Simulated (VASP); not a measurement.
Input of a VASP 6.6.1 run:

INCAR

```
SYSTEM = TlBr
PREC = Accurate ; ENCUT = 520
EDIFF = 1E-7 ; ISMEAR = -1
SIGMA = 0.05 ; LREAL = .False.
LASPH = .True. ; NELM = 100
ALGO = Fast ; ISIF = 2
LWAVE = .False. ; LCHARG = .False.
GGA = PE ; NBANDS = 50
```

File KPOINTS:

```
Automatic mesh
0
Gamma
  2 2 4
  0 0 0
```

File POSCAR:

```
TlBr
1.0
    7.9408000000      4.0117820000      0.1221220000
   -0.0678750000      8.1593140000      0.0866930000
    0.0393880000      0.0433460000      4.0029360000
Br Tl
4 4
Direct
    0.0094495904      0.0148165811     -0.0124309998
    0.2861710779      0.1130401441      0.4456002860
    0.6966901421      0.3891165213      0.5169138672
    0.7849561592      0.8491877265      0.5146427403
    0.0040748782      0.4786982424      0.9515804352
    0.5099843619      0.2203161249      0.9700197115
    0.5261643548      0.7256189656      0.0052675515
    0.2473833558      0.6225488380      0.4963885067
```

Potentials or basis: VASP PAW PBE potentials, release 64 (Br, Tl_d).

The run is started by

```console
$ cat potpaw_PBE.64/Br/POTCAR potpaw_PBE.64/Tl_d/POTCAR > POTCAR
$ mpirun -np 1 vasp_std > vasp.out
```

Question: Estimate the band gap on the k mesh.

Answer: 0.16 eV, indirect (least direct gap 0.51 eV).

Question: Estimate the pressure.

Answer: 0.4 GPa.

Forces on the atoms (eV/Å):
```
Br   0.684 -0.614  0.005
Br   0.121  0.505  0.243
Br   0.024  0.453 -0.260
Br  -0.321 -0.779 -0.022
Tl  -0.326 -0.606  0.102
Tl   0.393 -0.397  0.034
Tl   0.117  0.539 -0.028
Tl  -0.691  0.899 -0.074
```

Caveat: the k mesh is coarse (spacing up to 0.43 Å⁻¹), so the values aren't converged; spin-orbit coupling is left out, which as a rule narrows the gap of such compounds by several tenths of an eV.

The PBE single point behind this (8 atoms in its input) took 4.5 min on one MPI rank of Intel Xeon Platinum 8375C (Ice Lake). The host was shared with other jobs, which can slow a run.
